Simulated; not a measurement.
## Settings compared: CdSe

Launch command:

```bash
dft run input.yaml --threads 1 --pin off --max-ram 2560MiB --backend cpu --events-out ev --progress --plain --runs-dir out
```

Input:

```yaml
crystal:
  lattice:
    - [0.0, 3.004228, 3.004228]
    - [3.004228, 0.0, 3.004228]
    - [3.004228, 3.004228, 0.0]
  atoms:
    - { symbol: Cd, position: [0.0, 0.0, 0.0] }
    - { symbol: Se, position: [0.25, 0.25, 0.25] }
  symmetry: { tolerance: 0.0003 }
kpoints:
  mp_grid: { grid: [5, 5, 5], shift: [0, 0, 0] }
magnetization:
  spin_polarized: false
scf:
  occupations: { method: fermi_dirac }
hamiltonian:
  pseudopotentials: { kind: paw }
  xc: r2scan
basis:
  ecutwfc: 500
output:
  forces: true
  stress: true
  eigenvalues: true
```

Origin of the cell: a known structure type with other elements, at an estimated volume, so it need not be a known compound.

The smearing width isn't typed, so it takes its default of 0.1 eV.

Output of this run (shortened):

```
Pseudopotentials: kind: paw
Pseudopotential: Cd, paw, valence charge 20, recommended cutoff 500 eV (meta_gga), Cd.paw
Pseudopotential: Se, paw, valence charge 16, recommended cutoff 500 eV (meta_gga), Se.paw
Functional definition: r2SCAN
  exchange = r2scan_x(k0 = k0, k1 = k1, a1 = a1)
  correlation = r2scan_c
Crystal: 2 atoms, lattice volume = 54.229 Å³
Basis set: ecut = 500 eV, 1411 PW (Γ), exchange–correlation on 128×128×128 points (64 copies of the dense FFT grid, shifted against one another)
Bands: 22, of which v1, the nominal top of the filled ones, is band 18 counted from 1 (17 counted from 0)
Symmetry: 24 space group operations
Space group: F-43m (ITA 216), of the structure as read, at distance tolerance 1.1e-3 Å
[… 7 lines left out …]
Initial density: superposition of atomic densities (neutral atoms: chi_scale 0, normalization atom), corrected by the library's trained network
Functional: x = r2scan, c = r2scan; τ floored in thin density (d = 2e-4 eV/Å³)
SCF iter   1: F=—  HF=-13747.777193 eV  Δρ=5.47e-3  dr2=1.04e-2  dr2_τ=1.60e-2
SCF iter   2: F=—  HF=-13747.786730 eV  Δρ=2.58e-3  dr2=1.34e-3  dr2_τ=4.35e-4
SCF iter   3: F=—  HF=-13747.787575 eV  Δρ=9.24e-4  dr2=2.24e-4  dr2_τ=2.70e-5
SCF iter   4: F=—  HF=-13747.787681 eV  Δρ=5.98e-5  dr2=1.33e-6  dr2_τ=5.61e-8
SCF iter   5: F=—  HF=-13747.787682 eV  Δρ=1.72e-5  dr2=2.58e-7  dr2_τ=1.41e-8
SCF iter   6: F=-13747.787682 eV  HF=-13747.787682 eV  Δρ=7.62e-6  dr2=2.39e-8  dr2_τ=9.03e-10
SCF 1 converged in 6 iterations: F = -13747.787682 eV  dr2 = 2.39e-8
SCF converged after 6 iterations
Free energy (F): -13747.787682 eV
Harris-Foulkes:  -13747.787682 eV  (|F-HF|=4.11e-9)
Internal energy: -13747.787554 eV  (E = F + TS)
E sigma→0 (E₀):  -13747.787618 eV
Entropy (-TS):   -0.000128 eV (-0.064 meV/atom)
Fermi energy:    8.382769 eV
--- Per-component energies (eV) ---
  E_band       = -911.584389
  E_kinetic    = 625.726699
  E_local      = -6293.324316  (includes V_loc(G=0)·N_el)
  E_nonlocal   = -560.951424
  E_hartree    = 3000.561405
  E_xc         = -267.413112
  E_vxc        = -352.741214  (∫ρ·V_xc dr)
  E_paw        = -6031.016867  (= ΣΔE_a)
  E_vpaw       = -353.949131  (= ΣTr[D̂ρ^β])
  E_aug_tail   = -0.000203  (compensation charges beyond the density's cutoff)
  E_vtau       = 22.542842  (kinetic-family band-sum trace: ∫τ·v_τ [+ j·A + Jᵃ·Aᵃ] dr)
  E_ewald      = -4219.040196
  E_core_change = -2.329541  (= ΣΔE_core)
  E_smearing   = -0.000128  (= −TS)
  Σ components = -13747.787682   (vs F -13747.787682, Δ=0.00e0)
--- Forces (eV/Å), atoms counted from 1 ---
  atom   1  Cd     0.000000    -0.000000    -0.000000
  atom   2  Se    -0.000000     0.000000    -0.000000
  max |Σ_I F_I| component: 9.71e-17 eV/Å
--- Stress (GPa, compression-positive) ---
        3.724141       0.000000       0.000000
       -0.000000       3.724141       0.000000
       -0.000000       0.000000       3.724141
  P = ⅓ Tr σ = 3.7241 GPa (37.241 kbar)
```

The same input was run again with these changes:

1. `scf.occupations.method` fermi_dirac → gaussian; `scf.occupations.width` default → 0.01; typed moments: none
2. `hamiltonian.pseudopotentials` { kind: paw } → { kind: nc }
3. `crystal.symmetry` { tolerance: 0.0003 } → { detect: false }
4. `scf.mixing.preconditioner` default → kerker_dos; `kpoints.mp_grid.grid` [5, 5, 5] → [6, 6, 6]

```csv
run,end,SCF iterations,P (GPa),max force component (eV/Å),moment (μB),ΔE(σ→0) (meV/atom)
base,converged,6,3.72,0.000,–,0
1,converged,6,3.72,0.000,–,-0.02
2,converged,9,2.21,0.000,–,–
3,converged,6,3.72,0.000,–,0.00
4,converged,6,3.68,0.000,–,-3.99
```

Energies are compared only where functional, datasets, charge and starting cell are the same.

Run 2: the cutoff lies below the datasets' advice.

The base run ran for 3.3 s on 1 thread of Arm Neoverse V2, on a shared host, peak memory 0.43 GiB, from the program's own first density.
